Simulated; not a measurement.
All numbers below come from DFT PBE, scalar-relativistic, plane waves, PAW. All cells share a 420 eV cutoff and Γ-centred k meshes spaced at most about 0.3 Å⁻¹ (about 0.25 or finer for metals, 2π included). No spin polarisation.

Each guess is relaxed in cell and atoms at zero pressure, on a coarse mesh first where it starts far from rest and then on a converged one. The steps can't lower the symmetry of the start, but it can rise. Energies are static (0 K, no zero-point motion).

Two unrelaxed guesses for ScGa3N2:

A.

```yaml
crystal:
  lattice:
    - [5.19187, 0.00000, 0.00000]
    - [-2.59593, 4.49629, 0.00000]
    - [0.00000, 0.00000, 4.04501]
  atoms:
    - { symbol: Sc, position: [0.00000, 0.00000, 0.00000] }
    - { symbol: Ga, position: [0.50000, 0.00000, 0.50000] }
    - { symbol: Ga, position: [0.00000, 0.50000, 0.50000] }
    - { symbol: Ga, position: [0.50000, 0.50000, 0.50000] }
    - { symbol: N, position: [0.33333, 0.66667, 0.00000] }
    - { symbol: N, position: [0.66667, 0.33333, 0.00000] }
```

B.

```yaml
crystal:
  lattice:
    - [3.41211, 0.00000, 0.00000]
    - [0.00000, 3.41211, 0.00000]
    - [0.00000, 0.00000, 7.41385]
  atoms:
    - { symbol: Sc, position: [0.00000, 0.00000, 0.00000] }
    - { symbol: Ga, position: [0.50000, 0.00000, 0.62505] }
    - { symbol: Ga, position: [0.00000, 0.50000, 0.37495] }
    - { symbol: Ga, position: [0.50000, 0.50000, 0.00000] }
    - { symbol: N, position: [0.50000, 0.00000, 0.26261] }
    - { symbol: N, position: [0.00000, 0.50000, 0.73739] }
```

Task: Which guess leads to the lower structure, and by how much?

Result: B ends lower, by 0.68 eV/atom. A: P6/mmm at 15.7 Å³/atom → P6/mmm at 13.6 Å³/atom; B: P-4m2 at 14.4 Å³/atom → P-4m2 at 15.6 Å³/atom. Counting N atoms around Ga and Sc (those within 1.25 times the shortest such distance or 1.15 times the sum of covalent radii; the shortest distance is added where it is long for a bond; a slash parts the counts of unlike sites), the end of A has Sc 6 from 3.1 Å, Ga 4 and the end of B has Sc 4, Ga 1/4. End of A. Conventional cell: a = 5.426 Å, c = 3.195 Å. Around Sc lie 6 N at 3.13 Å, 12 Ga at 3.15 Å and 2 Sc at 3.20 Å; around Ga lie 4 N at 2.24 Å, 4 Ga at 2.71 Å and 4 Sc at 3.15 Å; N has 6 Ga at 2.24 Å, 5 N at 3.13–3.20 Å and 3 Sc at 3.13 Å. End of B. Conventional cell: a = 4.062 Å, c = 5.671 Å. Around Sc lie 4 N at 2.13 Å and 4 Ga at 2.87 Å; Ga on a site of symmetry 2mm has 1 N at 2.06 Å; N is surrounded by 3 Ga at 2.06–2.13 Å and 2 Sc at 2.13 Å; 1 more site not described.

Ends held by symmetry can be saddle points.
